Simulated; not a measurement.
Computed with DFT PBE, scalar-relativistic, plane waves, PAW. Several structures of Hg2S were relaxed, and the powder pattern of one of them was computed from 10° to 70° in 2θ (λ = 1.5406 Å; lines under 1 % are left out).

Cu Kα1 powder pattern (kinematic, no thermal factors).
2θ (°) (relative intensity): 16.14 (100), 16.83 (1), 23.40 (1), 23.89 (57), 28.97 (71), 32.61 (18), 34.04 (33), 37.89 (49), 40.83 (29), 47.85 (26), 48.91 (12), 49.80 (6), 51.84 (20), 55.14 (12), 55.97 (12), 57.85 (22), 60.02 (13), 61.70 (12), 65.55 (15), 68.31 (2)

Problem. Which structure gives it?
A.

```cif
data_structure
_symmetry_space_group_name_H-M 'Fd-3m:1'
_symmetry_Int_Tables_number 227
_cell_length_a 12.4534
_cell_length_b 12.4534
_cell_length_c 12.4534
_cell_angle_alpha 90.000
_cell_angle_beta 90.000
_cell_angle_gamma 90.000
_cell_volume 1931.35
loop_
_atom_site_label
_atom_site_type_symbol
_atom_site_symmetry_multiplicity
_atom_site_Wyckoff_symbol
_atom_site_fract_x
_atom_site_fract_y
_atom_site_fract_z
_atom_site_occupancy
Hg1 Hg 16 c 0.12500 0.12500 0.12500 1
S1 S 8 a 0.50000 0.00000 0.50000 1
```

B.

```cif
data_structure
_symmetry_space_group_name_H-M 'I4/mmm'
_symmetry_Int_Tables_number 139
_cell_length_a 5.2888
_cell_length_b 5.2888
_cell_length_c 7.3613
_cell_angle_alpha 90.000
_cell_angle_beta 90.000
_cell_angle_gamma 90.000
_cell_volume 205.90
loop_
_atom_site_label
_atom_site_type_symbol
_atom_site_symmetry_multiplicity
_atom_site_Wyckoff_symbol
_atom_site_fract_x
_atom_site_fract_y
_atom_site_fract_z
_atom_site_occupancy
Hg1 Hg 4 e 0.00000 0.00000 0.67590 1
S1 S 2 a 0.00000 0.00000 0.00000 1
```

C.

```cif
data_structure
_symmetry_space_group_name_H-M 'P6_3/mmc'
_symmetry_Int_Tables_number 194
_cell_length_a 3.9200
_cell_length_b 3.9200
_cell_length_c 10.6519
_cell_angle_alpha 90.000
_cell_angle_beta 90.000
_cell_angle_gamma 120.000
_cell_volume 141.75
loop_
_atom_site_label
_atom_site_type_symbol
_atom_site_symmetry_multiplicity
_atom_site_Wyckoff_symbol
_atom_site_fract_x
_atom_site_fract_y
_atom_site_fract_z
_atom_site_occupancy
Hg1 Hg 4 f 0.33333 0.66667 0.40778 1
S1 S 2 b 0.00000 0.00000 0.25000 1
```

D.

```cif
data_structure
_symmetry_space_group_name_H-M 'P4/mmm'
_symmetry_Int_Tables_number 123
_cell_length_a 5.2629
_cell_length_b 5.2629
_cell_length_c 5.4880
_cell_angle_alpha 90.000
_cell_angle_beta 90.000
_cell_angle_gamma 90.000
_cell_volume 152.01
loop_
_atom_site_label
_atom_site_type_symbol
_atom_site_symmetry_multiplicity
_atom_site_Wyckoff_symbol
_atom_site_fract_x
_atom_site_fract_y
_atom_site_fract_z
_atom_site_occupancy
Hg1 Hg 2 f 0.50000 0.00000 0.00000 1
S1 S 1 a 0.00000 0.00000 0.00000 1
```

Solution. D. Its strongest line, at 2θ = 16.14°, has d = λ/(2 sin θ) = 5.488 Å and is the (0 0 1) reflection of the conventional P4/mmm cell with a = 5.263 Å, c = 5.488 Å. The others have their strongest lines at 12.3° (A); 23.8° (B); 36.6° (C).

The cells needn't be stable.
